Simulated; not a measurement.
Molecular dynamics on a 2×2×1 supercell (16 atoms) of BeZnSe₂ (ordering on zincblende), relaxed with r2SCAN. Forces come from PBEsol in a plane-wave code: a Langevin thermostat at fixed volume, 450 K, steps of 2 fs. Computed, non-magnetic; the trajectory is short and the cell small, so nothing here is a converged average. The structure comes from a prototype and may be hypothetical.

```yaml
crystal:
  lattice:
    - [7.6262485636, 0.0, 0.0]
    - [0.0, 7.6262485636, 0.0]
    - [0.0, 0.0, 5.4659892865]
  atoms:
    - { symbol: Be, position: [0.0, 0.0, 0.0] }
    - { symbol: Se, position: [0.0, 0.25, 0.224996879] }
    - { symbol: Zn, position: [0.25, 0.25, 0.5] }
    - { symbol: Se, position: [0.25, 0.0, 0.775003121] }
    - { symbol: Be, position: [0.0, 0.5, 0.0] }
    - { symbol: Se, position: [0.0, 0.75, 0.224996879] }
    - { symbol: Zn, position: [0.25, 0.75, 0.5] }
    - { symbol: Se, position: [0.25, 0.5, 0.775003121] }
    - { symbol: Be, position: [0.5, 0.0, 0.0] }
    - { symbol: Se, position: [0.5, 0.25, 0.224996879] }
    - { symbol: Zn, position: [0.75, 0.25, 0.5] }
    - { symbol: Se, position: [0.75, 0.0, 0.775003121] }
    - { symbol: Be, position: [0.5, 0.5, 0.0] }
    - { symbol: Se, position: [0.5, 0.75, 0.224996879] }
    - { symbol: Zn, position: [0.75, 0.75, 0.5] }
    - { symbol: Se, position: [0.75, 0.5, 0.775003121] }
kpoints:
  mp_grid: { grid: [2, 2, 2] }
hamiltonian:
  xc: pbesol
scf:
  occupations: { method: fermi_dirac, width: 0.039 }
md:
  ensemble: nvt_langevin
  temperature: 450
  timestep: 2.0
  n_steps: 40
  initial_velocities: maxwell_boltzmann
  seed: 4123
```

Command: `dft run input.yaml --threads 4 --pin off --max-ram 3686MiB --backend cpu --events-out ev --progress --plain --runs-dir out`.

Q: How do temperature and energy develop?

A: The temperature starts at 422 K, is lowest at step 25 (165 K, 50 fs) and ends at 317 K. The thermostat hasn't had time to restore it. The atoms start on their lattice sites with kinetic energy alone, so much of it first passes into potential energy. By the last step the atoms have moved 0.12 Å in the root mean square, the drift of the whole cell taken out, 0.20 Å at most.
```csv
step,t (fs),T (K),free energy F from step 0 (meV/atom),kinetic energy (meV/atom),largest force (eV/Å)
0,0,422,0.0,54.5,0.06
1,2,395,0.5,51.1,0.19
2,4,432,2.1,55.8,0.39
3,6,472,4.6,61.0,0.58
4,8,467,7.9,60.3,0.74
5,10,430,11.7,55.6,0.87
6,12,382,15.5,49.3,0.96
7,14,373,19.2,48.2,1.06
8,16,339,22.8,43.9,1.19
9,18,313,26.1,40.5,1.31
10,20,289,29.2,37.4,1.41
11,22,264,31.8,34.1,1.50
12,24,262,34.0,33.9,1.61
13,26,243,35.1,31.5,1.69
14,28,256,35.8,33.1,1.76
15,30,269,36.5,34.8,1.80
16,32,286,36.9,36.9,1.82
17,34,307,36.9,39.7,1.82
18,36,332,37.2,43.0,1.79
19,38,315,38.3,40.7,1.76
20,40,295,40.2,38.2,1.71
21,42,260,42.5,33.6,1.65
22,44,254,45.0,32.8,1.59
23,46,205,47.8,26.5,1.54
24,48,165,49.9,21.4,1.48
25,50,165,51.3,21.3,1.44
26,52,193,51.6,25.0,1.39
27,54,208,50.9,26.9,1.36
28,56,214,49.3,27.6,1.32
29,58,266,47.3,34.4,1.32
30,60,311,45.2,40.2,1.33
31,62,338,43.1,43.7,1.35
32,64,350,41.0,45.3,1.34
33,66,355,39.1,45.9,1.32
34,68,363,37.3,47.0,1.33
35,70,371,35.8,48.0,1.34
36,72,365,34.7,47.2,1.32
37,74,334,34.1,43.1,1.31
38,76,318,33.8,41.1,1.29
39,78,351,34.0,45.4,1.40
40,80,317,34.6,40.9,1.49
```

Positions (Å) and forces (eV/Å) at step 40:
```
Be  -0.042  -0.016  -0.093     0.197   0.129  -0.046
Se   0.076   1.863   1.232    -0.046  -0.114  -0.819
Zn   1.916   1.960   2.695     0.433  -0.281   0.284
Se   1.878   0.018   4.161     0.082  -0.423   0.053
Be   0.053   3.709   0.030    -0.308   0.606  -0.135
Se   0.112   5.781   1.251    -1.125  -0.473  -0.862
Zn   1.939   5.575   2.643     0.494   0.733   0.540
Se   1.879   3.815   4.212     0.531  -0.159   0.329
Be   3.762   0.020  -0.001    -0.183  -0.227  -0.058
Se   3.819   1.940   1.156    -0.095  -0.025  -0.069
Zn   5.779   1.768   2.517    -0.452   0.607   0.354
Se   5.608   0.088   4.147     0.526  -0.801   0.756
Be   3.949   3.775  -0.169    -0.500   0.288   0.538
Se   3.882   5.690   1.264     0.416  -0.028  -0.668
Zn   5.851   5.706   2.811    -0.233   0.061  -0.359
Se   5.803   3.706   4.136     0.264   0.107   0.163
```

Timing: the PBEsol dynamics run behind this (16 atoms in its input) took 4.6 min of wall time on 4 threads (processor not recorded). The program was a development build.
